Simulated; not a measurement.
Level of theory: DFT PBE, scalar-relativistic, plane waves, PAW. Settings: cutoff 420 eV, Γ-centred meshes spaced at most about 0.3 Å⁻¹, and about 0.25 Å⁻¹ or finer for metals (2π included), Gaussian smearing. No spin polarisation.

Each guess is relaxed in cell and atoms at zero pressure, on a coarse mesh first where it starts far from rest and then on a converged one. The steps can't lower the symmetry of the start, but it can rise. Energies are static (0 K, no zero-point motion).

Two unrelaxed guesses for Y3Si2F:

Guess 1.

```yaml
crystal:
  lattice:
    - [5.64240, 0.00000, 0.00000]
    - [-2.82120, 4.88647, 0.00000]
    - [0.00000, 0.00000, 4.16738]
  atoms:
    - { symbol: Y, position: [0.00000, 0.50000, 0.99502] }
    - { symbol: Y, position: [0.50000, 0.00000, 0.99502] }
    - { symbol: Y, position: [0.50000, 0.50000, 0.99502] }
    - { symbol: Si, position: [0.66667, 0.33333, 0.49615] }
    - { symbol: Si, position: [0.33333, 0.66667, 0.49615] }
    - { symbol: F, position: [0.00000, 0.00000, 0.19263] }
```

Guess 2.

```yaml
crystal:
  lattice:
    - [4.06736, 0.00000, 0.00000]
    - [-2.03368, 3.52243, 0.00000]
    - [0.00000, 0.00000, 8.56954]
  atoms:
    - { symbol: Y, position: [0.66667, 0.33333, 0.00000] }
    - { symbol: Y, position: [0.33333, 0.66667, 0.67165] }
    - { symbol: Y, position: [0.33333, 0.66667, 0.32835] }
    - { symbol: Si, position: [0.66667, 0.33333, 0.70555] }
    - { symbol: Si, position: [0.66667, 0.33333, 0.29445] }
    - { symbol: F, position: [0.66667, 0.33333, 0.50000] }
```

**Question.** Which guess leads to the lower structure, and by how much?

**Answer.** Guess 1 ends lower, by 0.47 eV/atom. Guess 1: P6mm at 19.2 Å³/atom → P6/mmm at 29.3 Å³/atom; Guess 2: P-6m2 at 20.5 Å³/atom → P-6m2 at 32.5 Å³/atom. Counting Si or Y atoms around F (for each partner element, those within 1.25 times its shortest distance or 1.15 times the sum of covalent radii, where it is the nearest in units of that sum or under 1.3; the shortest distance is added where it is long for a bond), the end of guess 1 has F 6 from 3.6 Å and the end of guess 2 has F 2. End of guess 1. Conventional cell: a = 7.194 Å, c = 3.921 Å. Around Y lie 4 Si at 2.86 Å, 4 Y at 3.60 Å and 2 F at 3.60 Å; Si has 6 Y at 2.86 Å; F has 6 Y at 3.60 Å and 2 F at 3.92 Å (long contacts). End of guess 2. Conventional cell: a = 4.898 Å, c = 9.389 Å. Y on a site of symmetry -6m2 has 2 Si at 2.73 Å and 6 Y at 3.53 Å; Si is surrounded by 1 F at 1.96 Å and 4 Y at 2.73–2.90 Å; F has 2 Si at 1.96 Å; 1 more site not described.

Ends held by symmetry can be saddle points. Neither end is the lowest form computed: that has space group R-3m (No. 166) and lies 0.60 eV/atom below the better end. Some structure types and database cells were kept out of the candidates from the start, so a known form may be missing.
